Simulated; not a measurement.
**ZrSi$_{2}$, a known structure type with other elements, at an estimated volume**

```
Si Zr
1.0
     0.00000    3.79399    3.79399
     3.79399    0.00000    3.79399
     3.79399    3.79399    0.00000
Si Zr
4 2
Direct
  0.62500 0.62500 0.62500
  0.12500 0.62500 0.62500
  0.62500 0.62500 0.12500
  0.62500 0.12500 0.62500
  0.00000 0.00000 0.00000
  0.25000 0.25000 0.25000
```

Single point with PBE, no spin polarisation. Cutoff 420 eV, PAW datasets, 8×8×8 Γ-centred k mesh, fermi-dirac filling (width 0.1 eV).

**Question.** Which element gives electrons and which takes them?

**Answer.** Bader charges in e: Zr +1.08, Si -0.54. In the mean Zr gives up most and Si takes most.

**Question.** What happens at the Fermi level?

**Answer.** It is a metal, with about 4.6 states/eV a cell as the mean within 0.25 eV of the Fermi level, mostly Zr d (50 %), Si p (25 %) and Si s (13 %).

**Question.** Is the cell too large or too small?

**Answer.** The pressure is -13.5 GPa (compression positive), so with the atoms held at these fractions the cell would first shrink.

**Question.** Is it stable against the elements?

**Answer.** -0.12 eV an atom against the elements' usual phases (free molecules for gases, crystals otherwise, with no correction for O₂ or N₂), so it is bound against them; other compounds may still compete. Relaxing would lower it.

Origin: a known structure type with other elements, at an estimated volume, so it need not be a known compound.

The run behind this (6 atoms in its input) took 29 s on one thread (processor not recorded). The program was a development build.
